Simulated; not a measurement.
The cell is Al₂GaSb₃ as one 6-atom ordering (Imm2) on the zincblende lattice; cell and atoms were relaxed with r2SCAN. Space group Imm2 (No. 44), orthorhombic; conventional cell a = 4.363 Å, b = 13.075 Å, c = 6.158 Å, 29.27 Å³ an atom. Al has 4 Sb at 2.67 Å; Sb has 1 Ga at 2.66 Å and 3 Al at 2.67 Å; Ga has 4 Sb at 2.66 Å; Sb has 2 Ga at 2.66 Å and 2 Al at 2.67 Å.

4 runs of the program on this cell differ in the functional (and in the settings that go with it). Levels are in eV from each run's valence top; v1 is the last filled band, c1 the first empty one.

Run A, mean stress 0.0 GPa (compression positive):
```tsv
point	v5	v3	v1	c1	c2	c3
Γ	-1.77	-0.01	0.00	1.37	2.15	2.25
X	-2.38	-1.83	-0.43	1.44	1.51	2.59
F₀	-2.34	-2.24	-1.32	1.47	1.73	2.13
```

Run B, mean stress +1.4 GPa (compression positive):
```tsv
point	v5	v3	v1	c1	c2	c3
Γ	-1.69	-0.01	0.00	0.90	1.86	1.93
X	-2.28	-1.78	-0.41	1.20	1.25	2.24
F₀	-2.24	-2.14	-1.26	1.24	1.47	1.86
```

Run C, mean stress -0.1 GPa (compression positive):
```tsv
point	v5	v3	v1	c1	c2	c3
Γ	-1.85	-0.03	0.00	1.66	2.45	2.54
X	-2.49	-1.89	-0.45	1.74	1.78	2.96
F₀	-2.45	-2.33	-1.37	1.79	2.00	2.44
```

Run D, mean stress -0.2 GPa (compression positive):
```tsv
point	v5	v3	v1	c1	c2	c3
Γ	-1.92	-0.05	0.00	2.24	3.08	3.17
X	-2.56	-1.95	-0.49	2.35	2.40	3.60
F₀	-2.51	-2.40	-1.41	2.39	2.60	3.06
```

**Question.** Match the runs to PBE, r2SCAN, HSE06, PBE0.

**Answer.** A is r2SCAN, B is PBE, C is HSE06, D is PBE0. In order of the gap: PBE 0.79, r2SCAN 1.07, HSE06 1.40, PBE0 1.98 eV.

These are computed values for a spin-unpolarised cell that may be hypothetical; none is a measurement.

No spin-orbit coupling is included; it can move band edges with weight on the heavy atoms by tenths of an eV.

The program warns that its thresholds are loose for a hybrid's stress.

Wall time of the runs with 6 atoms in the input: PBE band structure, 24 s; r2SCAN single point, 39 s; PBE relaxation, 40 s; r2SCAN relaxation, 83 s; HSE06 single point, 3.8 min; PBE0 single point, 4 min. They ran on 4 threads of Arm Neoverse V1. Launch command: `dft run input.yaml --threads 4 --pin off --max-ram 6451MiB --backend cpu --events-out ev --progress --plain --runs-dir out`. The times give a sense of scale, and aren't a controlled comparison. The hosts were shared, so the times are rough. The program was a development build.
